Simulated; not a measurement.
Trial structure of Mg3Ni2S5, not yet relaxed:

```
CELL_PARAMETERS angstrom
-1.88396 1.88396 13.32164
1.88396 -1.88396 13.32164
1.88396 1.88396 -13.32164
ATOMIC_POSITIONS crystal
Mg 0.40000 0.40000 0.00000
Mg 0.00000 0.00000 0.00000
Mg 0.60000 0.60000 0.00000
Ni 0.80000 0.80000 0.00000
Ni 0.20000 0.20000 0.00000
S 0.90000 0.90000 0.00000
S 0.50000 0.50000 0.00000
S 0.10000 0.10000 0.00000
S 0.70000 0.70000 0.00000
S 0.30000 0.30000 0.00000
```

All numbers below come from DFT PBE, scalar-relativistic, plane waves, PAW. Cutoff 420 eV; k points 6×6×6 on the computed 10-atom cell (Γ-centred); Gaussian smearing, width 0.10 eV; collinear spin from starting moments 0.0 0.0 0.0 2.0 2.0 0.0 0.0 0.0 0.0 0.0 μB.

The zero of energy is the elements' standard structures at the same level; no fitted shifts are applied.

Question: Estimate its pressure, forces and energy as it stands.

Answer: The pressure is -8.8 GPa (the mean over three directions, positive in compression), the largest force is 0.63 eV/Å, and the energy is −0.74 eV/atom against the elements. The shortest distance is 2.66 Å.

Question: How much does it gain on relaxing, and where does it end?

Answer: Relaxing gains about 0.14 eV/atom (the start's value is from the coarse mesh, so the gain is rough) in 11 ionic steps and ends at −0.88 eV/atom on the finer mesh. The symmetry stays I4/mmm (No. 139). The volume per atom shrinks by 15.2 %, from 18.9 to 16.0 Å³. The shortest distance goes from 2.66 Å (Mg–S and Ni–S) to 2.22 Å (Ni–S). Conventional cell: a = 3.589 Å, c = 24.906 Å. Mg on a site of symmetry 4mm is surrounded by 6 S at 2.54–2.66 Å; Ni is surrounded by 2 S at 2.22–2.33 Å and 4 S at 2.54 Å; S on a site of symmetry 4mm has 1 Ni at 2.33 Å, 4 Mg at 2.54 Å and 1 Mg at 2.69 Å; 3 more sites not described.

The last run used a 14×14×14 mesh for its 10-atom cell and Gaussian smearing of 0.10 eV. No Hubbard U is applied to the 3d shell of Ni. The reference form of S is held partly by dispersion forces, which this level lacks. Trial moments died out on the coarse mesh, so the last step has no spin; another magnetic start might hold. The relaxation can't lower the symmetry of the start. A structure relaxed within its symmetry needn't be a true minimum.

Wall time of the runs with 10 atoms in the input, where recorded: PBE single point, 41 s; PBE cell relaxation (2 runs), 4.3 to 5.7 min each. They ran on 4 threads of Intel Xeon at 2.5 GHz (Skylake/Cascade Lake). Launch command: `dft run input.yaml --threads 4 --pin off --max-ram 8192MiB --backend cpu --events-out ev --progress --plain --runs-dir out`. Each time covers all that its run computed. The hosts were shared, so the times are rough. The program was a development build.
